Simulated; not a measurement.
**What a trial cell of HfSn₂ relaxes into**

These are results of DFT PBE, scalar-relativistic, plane waves, PAW, not measurements. Cutoff 420 eV, Γ-centred k mesh, Gaussian smearing, no spin polarisation in the final step.

The start puts HfSn₂ on the tetragonal zirconia structure type (P4_2/nmc, No. 137), with Hf in place of Zr, Sn in place of O, at a guessed volume.

```yaml
crystal:
  lattice:
    - [4.57692, 0.00000, 0.00000]
    - [0.00000, 4.57692, 0.00000]
    - [0.00000, 0.00000, 6.58900]
  atoms:
    - { symbol: Hf, position: [0.00000, 0.00000, 0.00000] }
    - { symbol: Hf, position: [0.50000, 0.50000, 0.50000] }
    - { symbol: Sn, position: [0.00000, 0.50000, 0.20300] }
    - { symbol: Sn, position: [0.00000, 0.50000, 0.70300] }
    - { symbol: Sn, position: [0.50000, 0.00000, 0.29700] }
    - { symbol: Sn, position: [0.50000, 0.00000, 0.79700] }
```

Cell and atoms relax at zero pressure; the relaxation can't lower the symmetry of the start. After a coarse first stage the cell is made exact in the group found at 0.06 Å.

The zero of energy is the elements' standard structures at the same level; no fitted shifts are applied.

(1) What does it relax into?

(2) What are its volume, energy, density and gap?

Results:

(1) It ends in I4/mmm (No. 139). Conventional cell: a = 4.307 Å, c = 8.684 Å. Hf is coordinated by 8 Sn at 3.06 Å; Sn is coordinated by 4 Sn at 3.05 Å and 4 Hf at 3.06 Å.

```cif
data_structure
_symmetry_space_group_name_H-M 'I4/mmm'
_symmetry_Int_Tables_number 139
_cell_length_a 4.3066
_cell_length_b 4.3066
_cell_length_c 8.6844
_cell_angle_alpha 90.000
_cell_angle_beta 90.000
_cell_angle_gamma 90.000
_cell_volume 161.07
loop_
_atom_site_label
_atom_site_type_symbol
_atom_site_symmetry_multiplicity
_atom_site_Wyckoff_symbol
_atom_site_fract_x
_atom_site_fract_y
_atom_site_fract_z
_atom_site_occupancy
Hf1 Hf 2 a 0.00000 0.00000 0.00000 1
Sn1 Sn 4 d 0.00000 0.50000 0.25000 1
```

(2) The volume per atom is 26.84 Å³. The density is 8.58 g/cm³, the energy over the elements is 0.00 eV/atom and the gap on the 16×16×16 mesh is 0 eV (a metal).

The final run used a 16×16×16 mesh on its 3-atom cell and 0.10 eV smearing. The k mesh leaves about 4 meV/atom of noise in metals. Spin–orbit coupling is left out. A structure relaxed within its symmetry needn't be a true minimum.

Cost: 3 runs of about 5.8 core-minutes in all, on Arm Neoverse V2 (shared hosts).